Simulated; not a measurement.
This script drives the DFT code, driven from Python.

The script, `transition_naag3.py`:
```python
"""Pressure at which two phases of NaAg3 cross."""

import csv
import warnings

import dft as az
import numpy as np


def cu3au(first, second, a):
    return (
        az.Lattice.cubic(a)
        .space_group(221)
        .atom(first, (0, 0, 0))
        .atom(second, (0, 0.5, 0.5))
    )


def reo3(A, B, a):
    return (
        az.Lattice.cubic(a)
        .space_group(221)
        .atom(A, (0, 0, 0))
        .atom(B, (0.5, 0, 0))
    )


def run_phase(name, crystal, pressure=0.0):
    calc = (
        crystal.calculation()
        .functional(az.Functional.R2SCAN)
        .basis(300, density_ratio=6)
        .kpoints(spacing=0.26)
        .occupations("cold", width=0.1)
    )
    calc = calc.relax(force_tolerance=0.03, max_steps=40, cell=True, pressure=pressure)
    return calc.run()


def volume_per_atom(outcome):
    return abs(np.linalg.det(outcome.lattice.cell_ang)) / len(outcome.lattice.sites)

warnings.simplefilter("ignore", az.DeckWarning)

phases = {}
phases["Cu3Au"] = cu3au("Na", "Ag", 4.24)
phases["ReO3"] = reo3("Na", "Ag", 4.63)

# enthalpy per atom at each pressure
pressures = [0, 15, 30, 45]
enthalpy, volume = {name: [] for name in phases}, {name: [] for name in phases}
for p in pressures:
    for name, crystal in phases.items():
        o = run_phase(name, crystal, pressure=p)
        volume[name].append(volume_per_atom(o))
        enthalpy[name].append(o.report["energy_sigma0_ev"] / len(o.lattice.sites) + p * volume[name][-1] / 160.21766)
gap = np.array(enthalpy["ReO3"]) - np.array(enthalpy["Cu3Au"])
rows = [(p, va, vb, 1000 * d) for p, va, vb, d in zip(pressures, volume["Cu3Au"], volume["ReO3"], gap)]
with open("transition.csv", "w", newline="") as handle:
    writer = csv.writer(handle)
    writer.writerow(["P (GPa)", "V Cu3Au (A^3/atom)", "V ReO3 (A^3/atom)", "H(ReO3) - H(Cu3Au) (meV/atom)"])
    writer.writerows([round(v, 4) if isinstance(v, float) else v for v in row] for row in rows)
print(open("transition.csv").read())
crossings = [p0 - g0 * (p1 - p0) / (g1 - g0) for p0, p1, g0, g1 in zip(pressures, pressures[1:], gap, gap[1:]) if g0 * g1 < 0]
print("crossing near", [round(float(p), 1) for p in crossings], "GPa") if crossings else print("no crossing in this range")
```

It is started by `python transition_naag3.py`. How long does it take on 1 thread of AMD EPYC 9R14 (Zen 4), on a shared host, and how much memory does it need?

It took about 3.7 min, with a peak of 0.7 GiB, for 8 runs of the engine.

`python transition_naag3.py` gives:
```text
P (GPa),V Cu3Au (A^3/atom),V ReO3 (A^3/atom),H(ReO3) - H(Cu3Au) (meV/atom)
0,18.2641,33.695,1137.668
15,15.621,22.7148,2047.4265
30,14.279,19.5889,2611.9503
45,13.4101,17.8615,3066.5474

no crossing in this range
```

These settings explore the input space; cutoff and mesh may be short of convergence. The cutoff lies under the one recommended for these potentials. Under the recommended cutoff a pressure can be off by several GPa, even in sign. At a fixed pressure a relaxation lowers the enthalpy F + PV, while F alone can rise. For the metals among these phases the mesh is modest: differences between phases can be off by up to 40 meV an atom. Only these two structures are compared, at zero temperature and with their symmetry kept; either may be hypothetical, and another phase may be lower than both. Differences under about 40 meV an atom lie within the error of mesh and functional. The cells are prototypes set up for this calculation and needn't exist. The script silences the warnings on its input, which a real study should read.

(Lines on the test bed's own set-up are left out of the output.)
